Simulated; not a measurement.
# 17O NMR of the central transition in LiTaO3 at a changed volume

Cell: a structure deposited in the COD, relaxed with PBE at fixed cell and then changed (volume scaled by 0.98, ions relaxed).

Space group R3c:H (No. 161); a = 5.1187, c = 13.6881 Å, γ = 120.00°.

```
site  Wyckoff  site symmetry       x       y       z
  Li       6a             3.  0.0000  0.0000  0.7119
  Ta       6a             3.  0.0000  0.0000  0.9949
   O      18b              1  0.6780  0.7085  0.5925
```

One atom of each set is listed; the run and its k-mesh use a cell of 10 atoms with edges of 5.44, 5.44, 5.44 Å.

Level of theory: DFT, PBE, plane waves and PAW, scalar-relativistic, 420 eV cutoff, Γ-centred 7×7×7 k-points, Fermi–Dirac smearing 0.02 eV.

17O has I = 5/2 and Q = -25.58 mb (Pyykkö 2018); at 7.05 T its Larmor frequency is ν₀ = 40.7 MHz. Only the quadrupole interaction is simulated: positions count from each site's isotropic chemical shift, and J coupling is left out, as are shift anisotropy and dipolar coupling, which fast spinning averages.

**Question.** Simulate the second-order pattern (fast magic-angle spinning, Gaussian broadening 0.02 kHz) of site O (2 Ta at 1.92–2.07 Å, 2 Li at 2.00–2.27 Å; also 1 Li at 3.29 Å).

**Answer.** The calculation gives C_Q = -1.23 MHz and η = 0.77, so ν_Q = 0.184 MHz and the centre of gravity lies at -6.51 ppm (-0.265 kHz).

```csv
offset (kHz),height
-0.6433,0
-0.6259,0
-0.6085,4
-0.5911,8
-0.5737,8
-0.5563,10
-0.5389,17
-0.5215,20
-0.5041,21
-0.4867,22
-0.4694,23
-0.4520,24
-0.4346,25
-0.4172,26
-0.3998,28
-0.3824,30
-0.3650,33
-0.3476,41
-0.3302,79
-0.3128,100
-0.2954,83
-0.2781,77
-0.2607,84
-0.2433,87
-0.2259,69
-0.2085,58
-0.1911,52
-0.1737,47
-0.1563,44
-0.1389,41
-0.1215,39
-0.1041,37
-0.0868,35
-0.0694,33
-0.0520,32
-0.0346,30
-0.0172,27
0.0002,9
0.0176,0
0.0350,0
```

Without spin–orbit coupling the gradients at and beside Ta can be off by some per cent, at some sites by more. At this changed cell the PBE pressure is 6 GPa.

The run behind this (10 atoms in its input) took 9.6 s (wall time) on 4 threads of Intel Xeon 6975P-C (Granite Rapids), with a peak memory of 0.61 GiB. The command was `dft run input.yaml --threads 4 --pin off --max-ram 8192MiB --backend cpu --events-out ev --progress --plain --runs-dir out`. The host was shared with other jobs. The program was a development build.
